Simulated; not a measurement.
Structure: In4PN3 as one 8-atom ordering (I-42m) on the zincblende lattice, at its r2SCAN minimum. N has 4 In at 2.21 Å; In has 3 N at 2.17–2.21 Å and 1 P at 2.48 Å; N has 4 In at 2.17 Å; P has 4 In at 2.48 Å.

Space group I-42m (No. 121). a = 5.250 Å, b = 5.250 Å, c = 10.302 Å, α = 90.00°, β = 90.00°, γ = 90.00°
```json
{"atom": "N", "site": "4d", "symmetry": "-4..", "x": "0.5000", "y": "0.0000", "z": "0.2500"}
{"atom": "In", "site": "8i", "symmetry": "..m", "x": "0.2757", "y": "0.7243", "z": "0.1354"}
{"atom": "N", "site": "2b", "symmetry": "-42m", "x": "0.5000", "y": "0.5000", "z": "0.0000"}
{"atom": "P", "site": "2a", "symmetry": "-42m", "x": "0.0000", "y": "0.0000", "z": "0.0000"}
```

The questions ask for values computed with a PAW code on this geometry. The calculation is non-magnetic, and the structure need not be a phase that has been made.

Given (8×8×8 mesh): PBE gives an indirect gap of 0.01 eV, from N–Γ (0.90 of the way from N) to Γ; the least direct gap is 0.02 eV at Γ. (With 0.02 eV of smearing so small a gap leaves both edges partly filled, and it could close between the points sampled.) Least and direct gap differ so little that the kind isn't settled.

**Question.** How does the gap change from PBE to PBE+SOC (8×8×8)?

**Answer.** With PBE+SOC the valence top lies at N–Γ (0.90 of the way from N) and the conduction bottom at Γ, 0.01 eV higher; the smallest vertical gap, at Γ, is 0.02 eV. (With 0.02 eV of smearing so small a gap leaves both edges partly filled, and it could close between the points sampled.) Least and direct gap differ so little that the kind isn't settled. The gap differs by 0.00 eV from PBE's.

**Question.** What does r2SCAN give for the gap (8×8×8 mesh)?

**Answer.** With r2SCAN the valence top lies at N–Γ (0.90 of the way from N) and the conduction bottom at Γ, 0.01 eV higher; the smallest vertical gap, at Γ, is 0.03 eV. (This is within a few times the smearing of 0.02 eV, so the filling near the edges can be smeared.) Least and direct gap differ so little that the kind isn't settled. The gap differs by 0.00 eV from PBE's.

**Question.** Estimate the gap with HSE06 on 4×4×4.

**Answer.** HSE06 gives a direct gap of 0.28 eV at Γ. The gap differs by +0.27 eV from PBE's.

**Question.** What do these levels agree on?

**Answer.** Direct and least gap lie within 0.04 eV at some levels, so the kind of gap isn't settled.

Only the levels marked +SOC include spin-orbit coupling.

Where an edge lies off the special points, it is a point of the mesh or the k point where a search put PBE's edge or least direct gap, reused for the other functionals, whose own edges may lie a little apart; PBE's own value is read along its path and can be a few hundredths of an eV high.

The meshes of the hybrids are coarse, so their gaps aren't converged to the digits shown.

Run times: 6 timed runs behind this (inputs of 8 atoms) took 25 to 76 s of wall time each (median 43 s), on 2 threads of AMD EPYC 7R13 (Zen 3), plus one NVIDIA H100 GPU for 2 of the runs. Of these: PBE band structure, 25 s on 2 threads; r2SCAN single point, 30 s on 2 threads; PBE relaxation, 56 s on 2 threads; r2SCAN relaxation, 67 s on 2 threads; HSE06 single point, 76 s on one NVIDIA H100 GPU, with 2 threads. The times give a sense of scale, and aren't a controlled comparison. The hosts were shared, and the program was a development build.
